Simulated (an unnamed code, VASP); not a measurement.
Gd2O3 with different potentials

System: Gd2O3, 5 atoms in the cell.

```
CELL_PARAMETERS angstrom
3.74000 0.00000 0.00000
-1.87000 3.23894 0.00000
0.00000 0.00000 5.88000
ATOMIC_POSITIONS crystal
Gd 0.33333 0.66667 0.25000
Gd 0.66667 0.33333 0.75000
O 0.00000 0.00000 0.00000
O 0.33333 0.66667 0.64500
O 0.66667 0.33333 0.35500
```

All runs use r²SCAN; k-mesh 5×5×3 Γ-centred; Fermi–Dirac smearing of 0.05 eV; starting moments Gd1 7, Gd2 -7 μB; no spin–orbit coupling. VASP pressures are printed at a fixed basis; the unnamed code's pressures include its basis correction.

```
                          run  pressure (GPa)  Fz on Gd1 (eV/Å)  net moment (μB)
Unnamed-code PAW soft set 1, 500 eV           -0.48            -0.201             0.00
           VASP, Gd/O, 680 eV           -0.53            -0.220             0.00
           VASP, Gd/O, 520 eV           -0.37            -0.226             0.00
   VASP, Gd_h/O_h_GW, 1000 eV           -0.50            -0.200             0.00
```

(1) What does the all-electron calculation give for these quantities?

Answers

(1) Unnamed-code all-electron LAPW, inner shells by Dirac's equation: pressure -0.51 GPa, Fz on Gd1 -0.196 eV/Å. All forces:

```tsv
atom	Fx (eV/Å)	Fy (eV/Å)	Fz (eV/Å)	moment (μB)
Gd1	0.000	0.000	-0.196	6.96
Gd2	0.000	0.000	0.196	-6.96
O3	0.000	0.000	0.000	0.00
O4	0.000	0.000	0.037	0.01
O5	0.000	0.000	-0.037	-0.01
```
Site moments are counted near each atom and needn't add up to the net moment.

The cell is a model and need not be the structure known for this compound. With an open f shell the self-consistent state may not be the lowest one. Potentials made with PBE were used with another functional (at least in: VASP, Gd/O, 680 eV; VASP, Gd/O, 520 eV; VASP, Gd_h/O_h_GW, 1000 eV).

Launch command: `vasp_std`.
